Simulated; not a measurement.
Input deck for the program, then the block of the output on the nuclei.

The cell is an entry of the Crystallography Open Database (COD), relaxed with PBE at fixed cell and then changed (volume scaled by 0.98, ions relaxed).

```yaml
crystal:
  lattice:
    - [3.9573602681, 0.0, 0.0]
    - [0.0, 2.8180088222, 2.8267000956]
    - [0.0, -2.8180088222, 2.8267000956]
  atoms:
    - { symbol: Ba, position: [0.0, 0.0067088399, 0.0067088399] }
    - { symbol: Ti, position: [0.5, 0.5202859281, 0.5202859281] }
    - { symbol: O, position: [0.0, 0.4918037738, 0.4918037738] }
    - { symbol: O, position: [0.5, 0.4932314397, 0.9841900185] }
    - { symbol: O, position: [0.5, 0.9841900185, 0.4932314397] }
kpoints:
  mp_grid: { grid: [8, 8, 8] }
scf:
  occupations: { method: fermi_dirac, width: 0.02 }
hamiltonian:
  xc: pbe
  pseudopotentials: { kind: paw }
output:
  forces: true
  stress: true
  populations: true
  efg:
    quadrupole_moments_barn: { Ba: 0.236, Ti: 0.247, O: -0.02558 }
    contact_densities: true
  write_density: true
  write_potential: true
  elf: true
  volumetric_format: npy
relax:
  f_tol: 0.02
  max_steps: 60
```

```sh
dft run input.yaml --threads 1 --pin off --max-ram 3072MiB --backend cpu --events-out ev --progress --plain --runs-dir out
```

The run relaxes the ions first, and the block belongs to the relaxed positions.

Of the output, the block on the nuclei alone is shown; the set-up, the SCF iterations, energies, forces and stress are cut.

```
--- PAW observables at the nuclei: V_zz in 10²¹ V/m², potentials from the cell's mean, atoms counted from 1 ---
  atom   1  Ba V_zz =    +0.345395   η = 0.8660   by run symmetry: allowed   C_q = +1.9710 MHz
            electrostatic potential = -9628.315529 V   contact ρ = 2065458.171627 e/Å³
  atom   2  Ti V_zz =    +0.728487   η = 0.2317   by run symmetry: allowed   C_q = +4.3508 MHz
            electrostatic potential = -2530.712012 V   contact ρ = 56791.650287 e/Å³
  atom   3  O  V_zz =    +2.546650   η = 0.0228   by run symmetry: allowed   C_q = -1.5752 MHz
            electrostatic potential = -628.428493 V   contact ρ = 2157.294613 e/Å³
  atom   4  O  V_zz =    +2.025810   η = 0.0318   by run symmetry: allowed   C_q = -1.2530 MHz
            electrostatic potential = -628.366103 V   contact ρ = 2157.482546 e/Å³
  atom   5  O  V_zz =    +2.025810   η = 0.0318   by run symmetry: allowed   C_q = -1.2530 MHz
            electrostatic potential = -628.366103 V   contact ρ = 2157.482546 e/Å³
```

The relaxation (5 steps) took 57 s of wall time (57 s of CPU time) and 0.59 GiB at its peak, on 1 thread of Intel Xeon Platinum 8488C (Sapphire Rapids) (x86_64; 16 cores open to the job, memory cap 3.0 GiB, no GPU), a shared host with a load of 0.2 a core.

Without spin–orbit coupling (the program notes it for Ba) the gradients can shift by some per cent, and by up to a factor of two, as the program warns. At this changed cell the PBE pressure is 7 GPa.
